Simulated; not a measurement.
## Calibrating MP2/def2-TZVPP on N-containing molecules

The atomisation enthalpy at 298 K in kJ/mol of 6 N-containing molecules: x at MP2/def2-TZVPP, y from tabulated heats of molecules and atoms (Active Thermochemical Tables, CRC Handbook of Chemistry and Physics, NIST-JANAF tables). Shapes, held fixed at every level: PBE0-D4/def2-TZVP. Flexible molecules stand in one conformer, not always the lowest. Computed values hold a harmonic thermal term (PBE0-D4/def2-TZVP) and the atoms' spin-orbit lowering. Programs: an electronic-structure code.

| molecule | x (kJ/mol) | y (kJ/mol) |
| --- | --- | --- |
| NF3 (nitrogen trifluoride) | 850 | 843 |
| NOF (nitrosyl fluoride) | 902 | ? |
| N2 (nitrogen) | 946 | 945 |
| HCN (hydrogen cyanide) | 1276 | 1278 |
| HNO3 (peroxynitrous acid) | 1450 | 1451 |
| C3H2N2 (malononitrile) | 3290 | 3266 |

Q: Fit y = c + s·x to the known rows and predict y for NOF.

A: 
1. Means of the 5 rows: x = 1562.40, y = 1556.6.
2. Σ(Δx)² = 3966723, Σ(Δx·Δy) = 3930179, so the slope is 3930179/3966723 = 0.99079.
3. Intercept: 1556.6 − (0.99079) × 1562.40 = 8.6. The largest residual of the fit is 7.8.
4. NOF: 8.6 + 0.99079 × 902 = 902 kJ/mol.

The tabulated heats give 867 kJ/mol, so the prediction is off by +35 kJ/mol, more than the largest residual. Uncorrected, MP2/def2-TZVPP misses NOF by +35 kJ/mol, and the other rows by 7 on average. With references in doubt, neither the misses nor the line can be laid on the level alone. C3H2N2 lies far out in x and weighs most in the slope. Left out in turn, the other rows are missed by 15 kJ/mol on average, worse than no correction. The tabulated value of NOF is in doubt (older tables, estimates, or at odds with other calculations) and kept here.

Time and hardware: 12 timed runs behind this (inputs of 2 to 7 atoms) took 0.55 to 45 s of wall time each (median 6.6 s), on 2 to 4 threads of various AMD EPYC, Arm Neoverse and Intel Xeon processors (where recorded). Launch command of the longest: `dft run in.yaml --threads 4 --pin off --events-out ev --progress --plain --max-ram 10444MiB`. Some hosts were shared, so the times are rough. The program was a development build.
